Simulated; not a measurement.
## GaPt₃, before and after

The guess for GaPt₃ was made by a generator: random cell by space group and Wyckoff sites (Pm-3m, No. 221). The dimensions are guesses.

start:

Space group Pm-3m (No. 221). a = 4.234 Å, b = 4.234 Å, c = 4.234 Å, α = 90.00°, β = 90.00°, γ = 90.00°
```csv
atom,site,symmetry,x,y,z
Ga,1b,m-3m,0.5000,0.5000,0.5000
Pt,3d,4/mm.m,0.5000,0.0000,0.0000
```

Computed with DFT PBE, scalar-relativistic, plane waves, PAW. Cutoff 420 eV, Gaussian smearing, Γ-centred meshes. Cell and atoms relax first on a coarse mesh and then on a finer one. In between, the cell is made exact in the group found at 0.06 Å. In metals the finer mesh still leaves noise of several meV/atom or more. The steps can't lower the symmetry of their start. No spin polarisation.

end:

Space group Pm-3m (No. 221). a = 3.942 Å, b = 3.942 Å, c = 3.942 Å, α = 90.00°, β = 90.00°, γ = 90.00°
| atom | site | symmetry | x | y | z |
| --- | --- | --- | --- | --- | --- |
| Ga | 1b | m-3m | 0.5000 | 0.5000 | 0.5000 |
| Pt | 3d | 4/mm.m | 0.5000 | 0.0000 | 0.0000 |

The symmetry stays Pm-3m (No. 221). The end has the Cu3Au (L1_2) type. The volume per atom shrinks by 19.3 %, from 19.0 to 15.3 Å³. The shortest distance goes from 2.99 Å (Ga–Pt and Pt–Pt) to 2.79 Å (Ga–Pt and Pt–Pt). The energy falls by about 0.35 eV/atom (the start's value is from the coarse mesh).

```json
{
 "Volume per atom": "15.32 Å³",
 "Density": "17.75 g/cm³",
 "Formation energy": "−0.43 eV/atom",
 "Gap on the 12×12×12 mesh of the 4-atom cell": "0 eV (a metal)"
}
```

Formation energies are uncorrected and refer to the elements' standard structures at the same level. A negative formation energy is needed for stability but isn't enough: competing phases decide.

The last run used Gaussian smearing of 0.10 eV. These runs have no spin–orbit coupling, which can matter for Pt. Symmetry constrained the relaxation, so the result can be a saddle point. In all, the 3 runs took 110 s on 1 thread of Intel(R) Xeon(R) Processor @ 2.50GHz (Skylake/Cascade Lake) (shared host).
